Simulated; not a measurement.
Method: DFT PBE, scalar-relativistic, plane waves, PAW. All cells share a 420 eV cutoff and Γ-centred k meshes spaced at most about 0.3 Å⁻¹ (about 0.25 or finer for metals, 2π included). No spin polarisation.

All energies are static (0 K, no zero-point motion).

Question: Which of these relaxed structures of ZrAl₃B₃N is the lowest in energy?
1.

```
Zr Al B N
1.0
     3.36934    0.00000    0.00000
     0.92626    5.41891    0.00000
     0.72394    2.10170    5.30950
Zr Al B N
1 3 3 1
Direct
  0.64696 0.05954 0.29507
  0.07325 0.54076 0.89689
  0.18435 0.57713 0.38286
  0.76600 0.14085 0.77697
  0.62393 0.58998 0.63716
  0.27190 0.91793 0.01385
  0.45258 0.84898 0.74819
  0.09354 0.33520 0.24051
```

2.

```
Zr Al B N
1.0
     3.42706    1.97861    2.52864
    -3.42706    1.97861    2.52864
     0.00000   -3.95722    2.52864
Zr Al B N
1 3 3 1
Cartesian
  0.0000 0.0000 6.9449
  0.0000 1.5982 2.5967
  -1.3841 -0.7991 2.5967
  1.3841 -0.7991 2.5967
  0.0000 1.0378 4.6693
  -0.8987 -0.5189 4.6693
  0.8987 -0.5189 4.6693
  0.0000 0.0000 1.6008
```

Answer: 1. The other, cell 2, lies 118 meV/atom higher. Forms: cell 1 P1; cell 2 R3m. Counting B or N atoms around Al and Zr (for each partner element, those within 1.25 times its shortest distance or 1.15 times the sum of covalent radii, where it is the nearest in units of that sum or under 1.3; a plus sign parts groups by distance over the sum of covalent radii; a slash parts the counts of unlike sites): cell 1 has Zr 6, Al 4/4+1/6; cell 2 has Zr 4+3, Al 4. Cell 1 and cell 2 both hold B–B units of three or more atoms. Both come from invented guesses.

Cells relaxed within their symmetry can be saddle points. Some types were kept out of the candidates beforehand, so the set may lack a known form.
